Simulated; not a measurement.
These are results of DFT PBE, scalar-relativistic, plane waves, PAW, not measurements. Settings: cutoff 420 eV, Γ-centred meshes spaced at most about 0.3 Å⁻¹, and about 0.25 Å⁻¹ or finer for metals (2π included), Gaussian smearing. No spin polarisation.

Each guess is relaxed in cell and atoms at zero pressure, on a coarse mesh first where it starts far from rest and then on a converged one. The steps can't lower the symmetry of the start, but it can rise. Energies are static (0 K, no zero-point motion).

Two unrelaxed guesses for Si4IrPt:

A.

```
Si Ir Pt
1.0
     0.00000    3.67711    3.67711
     3.67711    0.00000    3.67711
     3.67711    3.67711    0.00000
Si Ir Pt
4 1 1
Direct
  0.37500 0.37500 0.87500
  0.37500 0.87500 0.37500
  0.87500 0.37500 0.37500
  0.37500 0.37500 0.37500
  0.00000 0.00000 0.00000
  0.75000 0.75000 0.75000
```

B.

```
Si Ir Pt
1.0
     3.47485    0.00000    0.00000
    -1.73743    3.00931    0.00000
     0.00000    0.00000    7.22353
Si Ir Pt
4 1 1
Direct
  0.33333 0.66667 0.74327
  0.33333 0.66667 0.25673
  0.66667 0.33333 0.74327
  0.66667 0.33333 0.25673
  0.00000 0.00000 0.00000
  0.00000 0.00000 0.50000
```

Problem. Do they relax into the same structure? If not, which is lower?

Solution. No. B ends lower, by 100 meV/atom. A: F-43m at 16.6 Å³/atom → F-43m at 14.3 Å³/atom; B: P6/mmm at 12.6 Å³/atom → P6/mmm at 14.6 Å³/atom. Counting Si atoms around Ir and Pt (those within 1.25 times the shortest such distance or 1.15 times the sum of covalent radii), the end of A and the end of B both have Ir 12, Pt 12. The end of A holds Si–Si bonds in all directions (shortest 2.47 Å); the end of B holds Si–Si nets (shortest 2.46 Å). End of A. Conventional cell: a = 6.998 Å. Around Si lie 6 Si at 2.47–2.48 Å, 3 Ir at 2.90 Å and 3 Pt at 2.90 Å; Ir has 12 Si at 2.90 Å and 4 Pt at 3.03 Å; Pt has 12 Si at 2.90 Å and 4 Ir at 3.03 Å. End of B. Conventional cell: a = 4.253 Å, c = 5.603 Å. Around Si lie 3 Si at 2.46 Å, 1 Si at 2.67 Å, 3 Ir at 2.80 Å, 3 Pt at 2.86 Å and 1 Si at 2.93 Å; Ir is surrounded by 12 Si at 2.80 Å and 2 Pt at 2.80 Å; around Pt lie 2 Ir at 2.80 Å and 12 Si at 2.86 Å.

Ends held by symmetry can be saddle points. Neither end is the lowest form computed: that has space group Cc (No. 9) and lies 0.69 eV/atom below the better end. Even the lowest of the cells shown lies +0.34 eV/atom against the elements. These runs have no spin–orbit coupling, which can matter for Ir and Pt. Some types were kept out of the candidates beforehand, so the set may lack a known form.
